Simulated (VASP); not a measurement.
Runs of VASP 6.6.1 on TlGa. It takes space group Fm-3m (No. 225, cubic). Conventional cell: a = 6.050 Å, b = 6.050 Å, c = 6.050 Å, α = 90.00°, β = 90.00°, γ = 90.00°. Around Tl (site symmetry m-3m) lie 6 Ga at 3.02 Å. Ga (site symmetry m-3m) has 6 Tl at 3.02 Å as nearest neighbours. The cell was built by a generator and needn't be a form met in nature.

| task | level | potentials or basis | cell | cutoff (eV) | smearing | gap on the mesh (eV) | pressure (GPa) | relaxed volume (Å³/atom) |
| --- | --- | --- | --- | --- | --- | --- | --- | --- |
| relaxation of cell and atoms | r2SCAN+D3(BJ) | VASP PAW PBE potentials, release 64 (Tl_d, Ga_d) | relaxed | 600 | methfessel-paxton 0.1 eV | none | 0.0 | 24.88 |
| single point | r2SCAN | VASP PAW PBE potentials, release 64 (Tl_d, Ga_d) | as given | 520 | fermi-dirac 0.05 eV | none | -2.5 | - |
| relaxation of cell and atoms | TPSS | VASP PAW PBE potentials, release 64 (Tl_d, Ga_d) | relaxed | 600 | methfessel-paxton 0.1 eV | none | 0.0 | (a) |
| relaxation of cell and atoms | r2SCAN | VASP PAW PBE potentials, release 64 (Tl_d, Ga_d) | relaxed | 600 | methfessel-paxton 0.1 eV | none | 0.0 | 25.45 |
| relaxation of cell and atoms | LDA | VASP PAW LDA potentials, release 64 (Tl_d, Ga_d) | relaxed | 600 | methfessel-paxton 0.2 eV | none | 0.0 | 23.66 |
| relaxation of cell and atoms | PBE | VASP PAW PBE potentials, release 64 (Tl_d, Ga_d) | relaxed | 600 | methfessel-paxton 0.2 eV | none | 0.0 | 26.94 |
| single point | PBE | VASP PAW PBE potentials, release 64 (Tl_d, Ga_d) | as given | 520 | fermi-dirac 0.05 eV | none | (b) | - |

Alike in all rows: no spin polarisation; k mesh 8 × 8 × 8.

Task: Estimate the missing entries.

Result: (a) 25.65; (b) -0.7.

Caveats: the PAW data sets were made with another functional, which shifts forces and pressure a little (some runs); pairwise dispersion overbinds metals, which lowers pressure and volume (some runs).

A k mesh can miss the band edges, and the runs leave out spin-orbit coupling on Ga, Tl.

A gap of «none» marks a metal or a gap under the smearing width.

Not every run made on this cell is shown here.

Wall-clock times with 2 atoms in the input: PBE single point, 11 s; PBE cell relaxation, 39 s; LDA cell relaxation, 52 s; r2SCAN single point, 63 s; r2SCAN+D3(BJ) cell relaxation, 4.3 min; TPSS cell relaxation, 4.6 min; r2SCAN cell relaxation, 4.7 min. They ran on one MPI rank of Intel Xeon 6975P-C (Granite Rapids) or Intel Xeon Platinum 8375C (Ice Lake). Launch command: `mpirun -np 1 vasp_std > vasp.out`. The times give a sense of scale, and aren't a controlled comparison. The hosts were shared with other jobs, which can slow a run.
